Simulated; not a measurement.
## H started in the widest void in rocksalt CdO, 65 atoms, charge +1

All numbers come from an electronic-structure code (PAW, plane waves, no spin–orbit coupling) at the single k point (¼, ¼, ¼) without its symmetry partners. The atoms were relaxed with PBEsol in a fixed cell; other functionals are single points on those atoms unless said otherwise. The valence top and gap of the host come from its small cell on a dense mesh, with the band extrema sought between the mesh points, lined up by the mean potential, PBEsol gap 0.00 eV, HSE06 gap 0.92 eV. The charge correction uses an assumed dielectric constant of 21.

Cell: a = 9.381 Å, b = 9.381 Å, c = 9.381 Å, α = 90.00°, β = 90.00°, γ = 90.00°.

Nearest atoms after relaxation, from the placed atom (for vacancies from the middle of the vacant sites): O at 0.99 Å, Cd at 2.17 Å, Cd at 2.18 Å, Cd at 2.20 Å, O at 2.54 Å, O at 2.58 Å, O at 2.60 Å, Cd at 2.93 Å.

Chemical potentials μ are those of reference phases of the elements at zero temperature by the same functional (the usual solids, diamond for C, grey Sn, and the molecules H2, N2, O2, F2, Cl2, Br2 and S8).

| functional | E(defect) − E(host) − Σ nμ + q·E_VBM (eV) | monopole (eV) | alignment (eV) | formation energy at E_F = VBM (eV) | moment (μB) | wall time, shared host |
| --- | --- | --- | --- | --- | --- | --- |
| PBEsol | -0.78 | 0.10 | 0.01 | -0.67 | 0 (no spin) | 11 s on NVIDIA GB300 (relaxation) |

Task: Estimate the formation energy and moment that HSE06 gives on these atoms.

Result: -1.40 eV at E_F = VBM (-1.52 eV before the monopole term 0.10 eV and the alignment 0.02 eV), moment 0 (no spin).

Task: How does the monopole term follow by hand for this cubic cell?

Result: q²·α·e²/(4πε₀)/(2εL) with the Madelung constant α = 2.837 and e²/4πε₀ = 14.40 eV·Å: 1 × 2.837 × 14.40 / (2 × 21 × 9.381) = 0.10 eV.

HSE06 one-electron levels near the gap (the ten most localised at most), from the host's valence top, not corrected for the charge's images:

| level (eV) | spin | filling | atoms sharing it | element of the atom with most weight |
| --- | --- | --- | --- | --- |
| -0.22 | both | 2.00 | 29.7 | spread |
| -0.22 | both | 2.00 | 32.0 | spread |
| -0.17 | both | 2.00 | 34.8 | spread |
| -0.16 | both | 2.00 | 30.8 | spread |
| -0.16 | both | 2.00 | 32.2 | spread |

All elements are taken at their own reference at once; growth conditions shift these energies, within the limits that competing phases set.

One k point and a cell of this size can leave errors of several tenths of an eV in such numbers.
